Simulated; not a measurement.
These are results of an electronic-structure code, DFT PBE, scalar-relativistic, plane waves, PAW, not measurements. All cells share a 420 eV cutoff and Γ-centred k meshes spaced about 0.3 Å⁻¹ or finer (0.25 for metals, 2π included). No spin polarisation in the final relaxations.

These are static total energies at zero pressure. All come from trial cells, and lower structures may exist.

Question: These unrelaxed guesses for RbTlS are each relaxed within their symmetry. Order them by the energy at which they end, lowest first.
A.

```
CELL_PARAMETERS angstrom
4.16963 0.00000 0.00000
-2.08481 3.61100 0.00000
0.00000 0.00000 6.14422
ATOMIC_POSITIONS crystal
Rb 0.66667 0.33333 0.23026
Tl 0.33333 0.66667 0.00807
S 0.00000 0.00000 0.76167
```

B.

```
CELL_PARAMETERS angstrom
2.93393 1.69391 4.02887
-2.93393 1.69391 4.02887
0.00000 -3.38782 4.02887
ATOMIC_POSITIONS crystal
Rb 0.92477 0.92477 0.92477
Tl 0.35870 0.35870 0.35870
S 0.53856 0.53856 0.53856
```

C.

```
CELL_PARAMETERS angstrom
-2.01595 2.01595 7.13130
2.01595 -2.01595 7.13130
2.01595 2.01595 -7.13130
ATOMIC_POSITIONS crystal
Rb 0.33584 0.33584 0.00000
Tl 0.64954 0.64954 0.00000
S 0.01462 0.01462 0.00000
```

D.

```
CELL_PARAMETERS angstrom
4.95172 0.00000 0.00000
0.00000 4.95172 0.00000
0.00000 0.00000 7.71315
ATOMIC_POSITIONS crystal
Rb 0.50000 0.50000 0.00000
Rb 0.00000 0.00000 0.00000
Tl 0.50000 0.50000 0.50000
Tl 0.00000 0.00000 0.50000
S 0.50000 0.00000 0.04127
S 0.00000 0.50000 0.95873
```

Answer: A (ends in P3m1, 0 meV/atom), B (ends in R3m, 64 meV/atom), D (ends in P4/nmm, 89 meV/atom), C (ends in I4mm, 106 meV/atom).

Spin–orbit coupling, which can matter for Tl, is left out. With atoms moved at random, R3m (by 66 meV/atom) fell into a lower structure. Without a clear test, and held by symmetry: P3m1, P4/nmm and I4mm. Some structure types and database cells were kept out of the candidates from the start, so a known form may be missing.

Run times: 8 of the runs behind this (PBE cell relaxation; inputs of 3 to 6 atoms) took 9.9 s to 2.2 min of wall time each (median 25 s), on one thread of Intel Xeon Platinum 8259CL (Skylake/Cascade Lake). Launch command: `dft run input.yaml --threads 1 --pin off --max-ram 2560MiB --backend cpu --events-out ev --progress --plain --runs-dir out`. The hosts were shared, so the times are rough. The program was a development build.
